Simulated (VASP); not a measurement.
Set up this calculation in VASP 6.6.1, as the native input.

| Quantity | Value |
| --- | --- |
| Task | single point |
| Functional | PBE |
| Potentials or basis | VASP PAW PBE potentials, release 64 (Rb_sv, Au, Sb) |
| Cutoff | 520 eV |
| k mesh | 2 × 2 × 3 |
| Occupations | methfessel-paxton, width 0.15 eV |
| Spin | no spin polarisation |
| Dipole correction | no |
| Further INCAR settings | ALGO = Fast; EDIFF = 1e-06; NBANDS = 45 |

The structure of Rb3Sb2Au3 lies in POSCAR:

```
Rb3Sb2Au3
1.0
    7.0318630000      0.1808150000      0.4254630000
    0.1323930000      7.1156480000     -0.8565460000
    1.5928210000      0.4611000000      5.9942440000
Rb Au Sb
3 3 2
Direct
    0.7487249683      0.5924929211      0.5761618430
    0.3342567614      0.8458158447      0.3522392972
    0.8412665330      0.0815349143      0.2986069005
    0.6368188423      0.0155920885      0.8705308770
    0.0331085505      0.7274574450      0.9005820086
    0.3716543088      0.3619527940      0.4537771670
    0.2083733103      0.4173474615      0.0784240957
    0.0323186725      0.1809870184      0.7443404552
```

The cell was built by a generator and needn't be a form met in nature.

The input as run:

INCAR

```
  PREC = Accurate
  ENCUT = 520
  EDIFF = 1E-6
  ISMEAR = 1
  SIGMA = 0.15
  LREAL = False
  LASPH = True
  NELM = 100
  ALGO = Fast
  ISIF = 2
  LWAVE = False
  LCHARG = False
  GGA = PE
  NBANDS = 45
```

KPOINTS

```
Automatic mesh
0
Gamma
  2 2 3
```

Potentials or basis: VASP PAW PBE potentials, release 64 (Rb_sv, Au, Sb).

Launch:

```sh
$ cat potpaw_PBE.64/Rb_sv/POTCAR potpaw_PBE.64/Au/POTCAR potpaw_PBE.64/Sb/POTCAR > POTCAR
$ mpirun -np 1 vasp_std > vasp.out
```

Results of the run:

```json
{
  "Pressure": "-0.8 GPa",
  "Largest force": "0.723 eV/Å",
  "Band gap on the k mesh": "none (metal or under the smearing width)"
}
```

Caveat: the k mesh is coarse (spacing up to 0.47 Å⁻¹), so the values aren't converged.

Run time: 100 s on 1 thread of Intel(R) Xeon(R) 6975P-C (Granite Rapids), with other jobs on the host, peak memory 0.41 GiB.
